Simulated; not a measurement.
A crystal relaxed with r2SCAN in a plane-wave code has space group P6_3/mmc (No. 194) and a = 3.946 Å, c = 5.880 Å.

| atom | site | x | y | z |
| --- | --- | --- | --- | --- |
| Xx | 2c | 0.3333 | 0.6667 | 0.2500 |
| S | 2d | 0.6667 | 0.3333 | 0.2500 |

r2SCAN gives a direct gap of 1.95 eV at Γ. HSE06 gives a direct gap of 2.64 eV at Γ. Meshes: r2SCAN 12×12×4, HSE06 6×6×4. r2SCAN's ε∞ is 5.8 along x and y, 5.7 along z.

Problem. Which element is Xx?
A. Cd
B. Mg
C. Zn
D. Hg

Solution. C. Xx is Zn: ZnS in the h-MgO-type structure (no longer in that coordination). Zn has 3 S at 2.28 Å; S has 3 Zn at 2.28 Å.

The cell comes from a prototype generator: it can be a known phase or a hypothetical one. Spin polarisation is off.

The meshes of the hybrids are coarse, so their gaps aren't converged to the digits shown.

Timing: 8 timed runs behind this (inputs of 4 atoms) took 8.2 s to 8.6 min of wall time each (median 87 s), on 2 threads of Intel Xeon at 2.5 GHz (Skylake/Cascade Lake). The hosts were shared, and the program was a development build.
